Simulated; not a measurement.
Theory: DFT PBE, scalar-relativistic, plane waves, PAW. Cutoff 420 eV, Γ-centred meshes of about 0.25 Å⁻¹ or finer for metals and 0.3 Å⁻¹ for insulators (2π included), Gaussian smearing. No spin polarisation.

A search over trial structures of Cd₂Se₅ gave this relaxed cell.

```yaml
crystal:
  lattice:
    - [4.21916, 0.00000, 0.00000]
    - [-2.10958, 3.65390, 0.00000]
    - [0.00000, 0.00000, 13.07316]
  atoms:
    - { symbol: Cd, position: [0.33333, 0.66667, 0.07885] }
    - { symbol: Cd, position: [0.66667, 0.33333, 0.92115] }
    - { symbol: Se, position: [0.66667, 0.33333, 0.14898] }
    - { symbol: Se, position: [0.33333, 0.66667, 0.85102] }
    - { symbol: Se, position: [0.33333, 0.66667, 0.39582] }
    - { symbol: Se, position: [0.66667, 0.33333, 0.60418] }
    - { symbol: Se, position: [0.00000, 0.00000, 0.50000] }
```

Wave vectors count in units of this cell's reciprocal vectors.

**Question.** Does it survive phonon and random-displacement tests?

**Answer.** No. The phonons at Γ go imaginary, to 52i cm⁻¹ at q = (0.00, 0.00, 0.00). (Phonon run: 12×12×4 k mesh, Gaussian smearing of 0.10 eV.) With atoms moved at random and symmetry off, it falls by 46 meV/atom into C2 (No. 5). Conventional cell: a = 7.673 Å, b = 4.846 Å, c = 11.251 Å, β = 93.0°. Cd has 5 Se at 2.66–2.88 Å; Se on a site of symmetry 1 is surrounded by 4 Cd at 2.66–2.88 Å and 1 Se at 3.23 Å; Se on a second site of symmetry 1 is surrounded by 1 Se at 2.34 Å, 1 Cd at 2.88 Å and 2 Se at 3.22–3.23 Å; Se on a site of symmetry 2 is surrounded by 2 Se at 2.34 Å.

```cif
data_structure
_symmetry_space_group_name_H-M 'C2'
_symmetry_Int_Tables_number 5
_cell_length_a 7.6731
_cell_length_b 4.8461
_cell_length_c 11.2512
_cell_angle_alpha 90.000
_cell_angle_beta 93.004
_cell_angle_gamma 90.000
_cell_volume 417.80
loop_
_atom_site_label
_atom_site_type_symbol
_atom_site_symmetry_multiplicity
_atom_site_Wyckoff_symbol
_atom_site_fract_x
_atom_site_fract_y
_atom_site_fract_z
_atom_site_occupancy
Cd1 Cd 4 c 0.34115 0.11706 0.12648 1
Se1 Se 4 c 0.68790 0.11011 0.12999 1
Se2 Se 4 c 0.33757 0.91942 0.36816 1
Se3 Se 2 b 0.50000 0.20581 0.50000 1
```

No dispersion correction is applied, so the spacing and binding between layers, chains or molecules are poorly described. Phonons of metals hang on the k mesh and the smearing.

Wall time of the runs, where recorded: PBE cell relaxation (2 runs, 7 atoms), 7.3 to 11 min each on 1 to 4 threads; PBE phonon run, 30 min on 3 threads. They ran on Arm Neoverse N1. Launch command of the longest: `dft run input.yaml --threads 3 --pin off --max-ram 7680MiB --backend cpu --events-out ev --progress --plain --runs-dir out`. This isn't a like-for-like benchmark. The hosts were shared, and the program was a development build.
